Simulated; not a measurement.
# AlGa3N4: the band gap up the ladder of functionals

One table from this session's results is given with a row withheld; the runs are named, their logs left out.

Code: an electronic-structure code. PAW datasets, plane waves. Spin-unpolarised throughout. Whether this structure exists isn't addressed.

### The system as given

The cell was relaxed beforehand with r2SCAN.

Space group P-4m2 (No. 115), tetragonal; conventional cell a = 3.160 Å, c = 8.919 Å, 11.13 Å³ an atom. Al has 4 N at 1.90 Å; N has 2 Al at 1.90 Å and 2 Ga at 1.95 Å; Ga has 4 N at 1.94–1.95 Å; N has 4 Ga at 1.94 Å; Ga has 4 N at 1.94 Å.

Coordinates:

```cif
data_structure
_symmetry_space_group_name_H-M 'P-4m2'
_symmetry_Int_Tables_number 115
_cell_length_a 3.1598
_cell_length_b 3.1598
_cell_length_c 8.9186
_cell_angle_alpha 90.000
_cell_angle_beta 90.000
_cell_angle_gamma 90.000
_cell_volume 89.05
loop_
_atom_site_label
_atom_site_type_symbol
_atom_site_symmetry_multiplicity
_atom_site_Wyckoff_symbol
_atom_site_fract_x
_atom_site_fract_y
_atom_site_fract_z
_atom_site_occupancy
Al1 Al 1 a 0.00000 0.00000 0.00000 1
N1 N 2 g 0.00000 0.50000 0.11762 1
Ga1 Ga 2 f 0.50000 0.50000 0.24591 1
N2 N 2 g 0.50000 0.00000 0.37309 1
Ga2 Ga 1 d 0.00000 0.00000 0.50000 1
```

Set-up of the first run:

The input, input.yaml:

```yaml
crystal:
  lattice:
    - [3.1598455348, 0.0, 0.0]
    - [0.0, 3.1598455348, 0.0]
    - [0.0, 0.0, 8.918580062]
  atoms:
    - { symbol: Al, position: [0.0, 0.0, 0.0] }
    - { symbol: "N", position: [0.0, 0.5, 0.1176249734] }
    - { symbol: Ga, position: [0.5, 0.5, 0.2459069663] }
    - { symbol: "N", position: [0.5, 0.0, 0.3730883803] }
    - { symbol: Ga, position: [0.0, 0.0, 0.5] }
    - { symbol: "N", position: [0.0, 0.5, 0.6269116197] }
    - { symbol: Ga, position: [0.5, 0.5, 0.7540930337] }
    - { symbol: "N", position: [0.5, 0.0, 0.8823750266] }
kpoints:
  mp_grid: { grid: [8, 8, 4] }
  band_path:
    path:
      - [[0.0, 0.0, 0.0], [0.0, 0.5, 0.0], [0.5, 0.5, 1.125919939628e-33], [0.0, 0.0, 0.0], [6.156418615061e-51, 0.0, 0.5], [6.156418615061e-51, 0.5, 0.5], [0.5, 0.5, 0.5], [6.156418615061e-51, 0.0, 0.5]]
      - [[0.0, 0.5, 0.0], [6.156418615061e-51, 0.5, 0.5]]
      - [[0.5, 0.5, 1.125919939628e-33], [0.5, 0.5, 0.5]]
    npoints: 10
hamiltonian:
  xc: pbe
scf:
  occupations: { method: fermi_dirac, width: 0.02 }
  n_extra_bands: 6
output:
  forces: true
  stress: true
  eigenvalues: true
```

On the command line:

```
$ dft run input.yaml --threads 4 --pin off --max-ram 6451MiB --backend cpu --events-out ev --progress --plain --runs-dir out
```

Among the steps run: PBE band path; r2SCAN; HSE06; PBE+SOC at the same geometry; PBE0 at the same geometry.

One table of the session follows, with a row left open; its other results are not shown here.

| level | gap (eV) |
| --- | --- |
| PBE | 2.25 |
| r2SCAN | 2.71 |
| HSE06 | ? |
| PBE+SOC | 2.25 |
| PBE0 | 4.26 |

Estimate the missing values for HSE06.

**Answer.** gap (eV): 3.54. In the column «gap (eV)» it lies between r2SCAN (2.71) and PBE0 (4.26).

Meshes: PBE 8×8×4, r2SCAN 8×8×4, HSE06 4×4×2, PBE+SOC 8×8×4, PBE0 4×4×2

PBE+SOC gives the least gap, 2.25 eV, and PBE0 the largest, 4.26 eV. Against HSE06, PBE is short by 1.29 eV, at 64 % of it, and r2SCAN 77 %. PBE0 lies 0.72 eV above HSE06, which differs from it by screening the long-range exchange.

Limits of these values: Warnings in the runs' records: stress exchange threshold loose, stress scf threshold loose.

Timing: 5 timed runs behind this (inputs of 8 atoms) needed 8.5 to 46 s of wall time each (median 40 s), on 4 threads of Arm Neoverse V1. Of these: PBE band structure, 8.5 s; r2SCAN single point, 11 s; PBE0 single point, 45 s; HSE06 single point, 46 s. Each time covers all that its run computed. The hosts were shared with other jobs. The program was a development build.
